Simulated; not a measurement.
# Structure relaxation of W2C3

Method: DFT PBE, scalar-relativistic, plane waves, PAW. Cutoff 420 eV, Γ-centred k mesh, Gaussian smearing, no spin polarisation in the final step.

W2C3 was placed on the corundum structure type (R-3c, No. 167), with W in place of Al, C in place of O, at a guessed volume.

```
W C
1.0
     2.60494    1.50396    4.74138
    -2.60494    1.50396    4.74138
     0.00000   -3.00792    4.74138
W C
4 6
Direct
  0.85218 0.85218 0.85218
  0.64782 0.64782 0.64782
  0.14782 0.14782 0.14782
  0.35218 0.35218 0.35218
  0.05625 0.44375 0.75000
  0.75000 0.05625 0.44375
  0.44375 0.75000 0.05625
  0.94375 0.55625 0.25000
  0.25000 0.94375 0.55625
  0.55625 0.25000 0.94375
```

Cell and atoms relax at zero pressure; the relaxation can't lower the symmetry of the start. After a coarse first stage the cell is made exact in the group found at 0.06 Å.

The zero of energy is the elements' standard structures at the same level; no fitted shifts are applied.

**Question.** What does it relax into?

**Answer.** It keeps R-3c (No. 167). The result has the corundum structure. Conventional cell: a = 5.207 Å, c = 15.073 Å. Around W lie 6 C at 2.08–2.19 Å; C has 4 W at 2.08–2.19 Å.

Space group R-3c:H (No. 167). a = 5.207 Å, b = 5.207 Å, c = 15.073 Å, α = 90.00°, β = 90.00°, γ = 120.00°
| atom | site | symmetry | x | y | z |
| --- | --- | --- | --- | --- | --- |
| W | 12c | 3. | 0.0000 | 0.0000 | 0.3455 |
| C | 18e | .2 | 0.3168 | 0.0000 | 0.2500 |

**Question.** What are its volume, energy, density and gap?

**Answer.** The volume per atom is 11.80 Å³, the density is 11.37 g/cm³ and the energy over the elements is 0.97 eV/atom. The gap on the 9×9×9 mesh is 0 eV (a metal).

The final run used a 9×9×9 mesh on its 10-atom cell and 0.10 eV smearing. For metals, differences of a few meV/atom aren't resolved. Spin–orbit coupling is left out. Symmetry constrained the relaxation, so the result can be a saddle point. The steps took about 6 core-minutes in all.